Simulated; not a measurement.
Level of theory: DFT PBE, scalar-relativistic, plane waves, PAW. Several structures of Y2SiF2 were relaxed, and the powder pattern of one of them was computed from 10° to 70° in 2θ (λ = 1.5406 Å; lines under 1 % are left out).

Cu Kα1 powder pattern (kinematic, no thermal factors).
```
2θ (°)  relative intensity
 18.48                   6
 18.77                 100
 26.25                  31
 26.46                   7
 32.47                  95
 37.47                  63
 38.07                  13
 42.09                   1
 42.23                  49
 42.64                   4
 46.45                   3
 46.84                  45
 54.03                  21
 54.48                  18
 57.71                  19
 58.04                   2
 58.58                   7
 61.04                   7
 64.47                  26
 65.28                   8
 68.00                   9
```

Question: Which structure gives it?
1. Space group Cmmm (No. 65), orthorhombic, a = 7.521 Å, b = 11.713 Å, c = 3.216 Å. Around Y lie 4 F at 2.55 Å, 2 Si at 2.72 Å and 3 Y at 3.13–3.22 Å; Si has 4 Y at 2.72 Å and 2 Si at 3.22 Å; around F lie 1 F at 2.41 Å and 4 Y at 2.55 Å.
2. Space group P6_3/mmc (No. 194), hexagonal, a = 3.806 Å, c = 19.553 Å. Around Y lie 3 F at 2.44 Å and 3 Si at 2.79 Å; Si has 6 Y at 2.79 Å; around F lie 3 Y at 2.44 Å.
3. Space group I4/mmm (No. 139), tetragonal, a = 3.663 Å, c = 12.822 Å. Y is surrounded by 4 F at 2.40 Å and 4 Si at 3.07 Å; Si is surrounded by 8 Y at 3.07 Å; around F lie 4 Y at 2.40 Å and 4 F at 2.59 Å.
4. Space group P4mm (No. 99), tetragonal, a = 4.797 Å, c = 4.724 Å. Y is surrounded by 2 F at 2.42 Å, 2 F at 2.74 Å and 2 Si at 2.83 Å; Si is surrounded by 1 F at 1.91 Å, 1 F at 2.82 Å and 4 Y at 2.83 Å; F on its first site is surrounded by 4 Y at 2.42 Å; 1 more site not described.

Answer: 4. Its strongest line, at 2θ = 18.77°, has d = λ/(2 sin θ) = 4.724 Å and is the (0 0 1) reflection of the conventional P4mm cell with a = 4.797 Å, c = 4.724 Å. The others have their strongest lines at 15.1° (1); 30.4° (2); 32.2° (3).

The cells needn't be stable.
